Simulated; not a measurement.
**Run, SnF3**

Input file of the program:

```yaml
crystal:
  lattice:
    - [5.653562, 0.0, 0.0]
    - [-2.826781, 4.89613, 0.0]
    - [0.0, 0.0, 7.40773]
  atoms:
    - { symbol: Sn, position: [0.0, 0.0, 0.0] }
    - { symbol: Sn, position: [0.3333, 0.6667, 0.667] }
    - { symbol: Sn, position: [0.6667, 0.3333, 0.333] }
    - { symbol: F, position: [0.667, 0.667, 0.5] }
    - { symbol: F, position: [0.333, 0.0, 0.5] }
    - { symbol: F, position: [0.0, 0.333, 0.5] }
    - { symbol: F, position: [0.167, 0.833, 0.167] }
    - { symbol: F, position: [0.167, 0.334, 0.167] }
    - { symbol: F, position: [0.666, 0.833, 0.167] }
    - { symbol: F, position: [0.833, 0.167, 0.833] }
    - { symbol: F, position: [0.334, 0.167, 0.833] }
    - { symbol: F, position: [0.833, 0.666, 0.833] }
  symmetry: { tolerance: 0.0003 }
kpoints:
  mp_grid: { grid: [7, 7, 5], shift: [0, 0, 0] }
  band_path:
    path:
      - [0.0, 0.0, 0.0]
      - [0.5, 9.0e-08, 0.0]
      - [0.33333333, 0.33333342, 0.0]
      - [0.0, 0.0, 0.0]
      - [0.0, 0.0, 0.5]
      - [0.5, 9.0e-08, 0.5]
      - [0.33333333, 0.33333342, 0.5]
      - [0.0, 0.0, 0.5]
      - [0.5, 9.0e-08, 0.5]
      - [0.5, 9.0e-08, 0.0]
      - [0.33333333, 0.33333342, 0.5]
    npoints: 6
magnetization:
  spin_polarized: false
scf:
  occupations: { method: fermi_dirac, width: 0.0105 }
  lower_state_search: "off"
  max_iter: 200
hamiltonian:
  pseudopotentials: { kind: paw }
  xc: r2scan
basis:
  ecutwfc: 500
  fft_grid_basis: typed
output:
  forces: true
  stress: true
  eigenvalues: true
  bader: true
  populations: true
  elf: true
  write_potential: true
  volumetric_format: npy
  dos:
    e_range: [-12, 8]
    de: 0.05
    projected: { site_lists: { F: [F], Sn: [Sn] } }
checkpoint:
  read: saved_state
```

The saved state is an earlier solution for the same cell, perhaps on another mesh. 

Output (shortened):

```
Warning: the atoms were moved onto the symmetric positions of the space group found under crystal.symmetry.tolerance 3.0e-4 (fractional; no operation is sought that the atoms, as they stand in a round, miss by more than twice it, and no atom is moved by as much as it), and the run uses the moved positions.
Pseudopotentials: kind: paw
Pseudopotential: Sn, paw, valence charge 14, recommended cutoff 500 eV (meta_gga), Sn.paw
Pseudopotential: F, paw, valence charge 7, recommended cutoff 500 eV (meta_gga), F.paw
Functional definition: r2SCAN
  exchange = r2scan_x(k0 = k0, k1 = k1, a1 = a1)
  correlation = r2scan_c
Crystal: 12 atoms, lattice volume = 205.050 Å³
Basis set: ecut = 500 eV, 5193 PW (Γ), exchange–correlation on 180×180×240 points (64 copies of the dense FFT grid, shifted against one another)
Bands: 65, of which v1, the nominal top of the filled ones, is band 53 counted from 1 (52 counted from 0)
Symmetry: 6 space group operations
Space group: P321 (ITA 150), of the structure as read, at distance tolerance 1.8e-3 Å
k-points: 32 of 245 (time reversal used)
Initial density: read from a saved state, or passed on in memory by an earlier SCF of this step, an earlier step, the calling program or the single point that the run made first
Functional: x = r2scan, c = r2scan; τ floored in thin density (d = 2e-4 eV/Å³)
Free energy (F): -25404.4138 eV
Harris-Foulkes:  -25404.4138 eV  (|F-HF|=2.28e-9)
Internal energy: -25404.4078 eV  (E = F + TS)
E sigma→0 (E₀):  -25404.4108 eV
Entropy (-TS):   -0.0060 eV (-0.504 meV/atom)
Fermi energy:    1.6410 eV
--- Per-component energies (eV) ---
  E_band       = -976.6616
  E_kinetic    = 2406.8500
  E_local      = -9036.5917  (includes V_loc(G=0)·N_el)
  E_nonlocal   = 557.3591
  E_hartree    = 4032.7150
  E_xc         = -1824.0759
  E_vxc        = -1341.7906  (∫ρ·V_xc dr)
  E_paw        = -14310.4713  (= ΣΔE_a)
  E_vpaw       = -1724.7439  (= ΣTr[D̂ρ^β])
  E_aug_tail   = 0.0092  (compensation charges beyond the density's cutoff)
  E_vtau       = 96.8244  (kinetic-family band-sum trace: ∫τ·v_τ [+ j·A + Jᵃ·Aᵃ] dr)
  E_ewald      = -7232.1257
  E_core_change = 1.9234  (= ΣΔE_core)
  E_smearing   = -0.0060  (= −TS)
--- Forces (eV/Å), atoms counted from 1 ---
  atom   1  Sn     0.0000     0.0000     0.0000
  atom   2  Sn     0.0000     0.0000    -0.8073
  atom   3  Sn     0.0000     0.0000     0.8073
  atom   4  F     -0.6837    -1.1842     0.0000
  atom   5  F      1.3673     0.0000     0.0000
  atom   6  F     -0.6837     1.1842     0.0000
  atom   7  F     -1.0002     0.3875    -0.8465
  atom   8  F      0.1646    -1.0599    -0.8465
  atom   9  F      0.8357     0.6725    -0.8465
  atom  10  F      0.8357    -0.6725     0.8465
  atom  11  F     -1.0002    -0.3875     0.8465
  atom  12  F      0.1646     1.0599     0.8465
--- Stress (GPa, compression-positive) ---
      -11.8412       0.0000       0.0000
        0.0000     -11.8412       0.0000
        0.0000       0.0000      -7.2629
  P = ⅓ Tr σ = -10.3151 GPa (-103.151 kbar)
--- Löwdin populations: 12 sites ---
  site symbol       q [e]
     0     Sn     11.9728
     1     Sn     12.5417
     2     Sn     12.5417
     3      F      7.4717
     4      F      7.4717
     5      F      7.4717
     6      F      7.5283
     7      F      7.5283
     8      F      7.5283
     9      F      7.5283
    10      F      7.5283
    11      F      7.5283
  spilling = 0.0034 (of n_electrons = 105.0000)
```

Origin: a known structure type with other elements, at an estimated volume, so it need not be a known compound. Caveats: many states at the Fermi level without spin polarisation, so a magnetic state may lie lower.

Timing: the run behind this (12 atoms in its input) needed 4.2 min (wall time) on one thread (processor not recorded). The program was a development build.
